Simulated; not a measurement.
Computed with an electronic-structure code, DFT PBE, scalar-relativistic, plane waves, PAW. All cells share a 420 eV cutoff and Γ-centred k meshes spaced at most about 0.3 Å⁻¹ (about 0.25 or finer for metals, 2π included). No spin polarisation.

All energies are static (0 K, no zero-point motion).

Compare these two cells of Ge3SbSe, each relaxed at this level.

A.

```
CELL_PARAMETERS angstrom
5.15742 0.00000 0.00000
0.00000 5.15742 0.00000
0.00000 0.00000 5.15742
ATOMIC_POSITIONS crystal
Ge 0.50000 0.00000 0.00000
Ge 0.00000 0.50000 0.00000
Ge 0.00000 0.00000 0.50000
Sb 0.50000 0.50000 0.50000
Se 0.00000 0.00000 0.00000
```

B.

```
CELL_PARAMETERS angstrom
2.77566 -5.56852 0.00000
2.77566 5.56852 0.00000
0.00000 0.00000 5.25977
ATOMIC_POSITIONS crystal
Ge 0.75223 0.24777 0.00000
Ge 0.24777 0.75223 0.00000
Ge 0.50000 0.50000 0.50000
Sb 0.00000 0.00000 0.00000
Se 0.50000 0.50000 0.00000
```

Problem. Which would you expect to be lower, and how large is the difference?

Solution. A is lower, by 46 meV/atom. A has the antiperovskite type, space group Pm-3m (No. 221), 27.4 Å³/atom and no gap on its mesh; B has space group Cmmm (No. 65), 32.5 Å³/atom and no gap. The denser one is the lower, and pressure would at first widen the difference. Even the lower one lies +0.59 eV/atom against the reference forms of the elements (uncorrected), so neither is stable at this level. In A, Ge is surrounded by 2 Se at 2.58 Å, 4 Sb at 3.65 Å and 8 Ge at 3.65 Å; around Sb lie 12 Ge at 3.65 Å (long contacts); around Se lie 6 Ge at 2.58 Å. In B, around Ge on a site of symmetry m2m lie 1 Sb at 2.76 Å, 2 Ge at 2.78 Å and 1 Se at 2.81 Å; Sb is surrounded by 2 Ge at 2.76 Å and 2 Se at 2.78 Å; Se is surrounded by 2 Ge at 2.63 Å, 2 Sb at 2.78 Å and 2 Ge at 2.81 Å; 1 more site not described. Both come from invented guesses. The lowest form computed isn't among them: it has space group P4mm (No. 99), 26.9 Å³/atom and lies 0.33 eV/atom below the best shown.

Spin–orbit coupling, which can matter for Sb, is left out. Cells relaxed within their symmetry can be saddle points. Some structure types and database cells were kept out of the candidates from the start, so a known form may be missing.
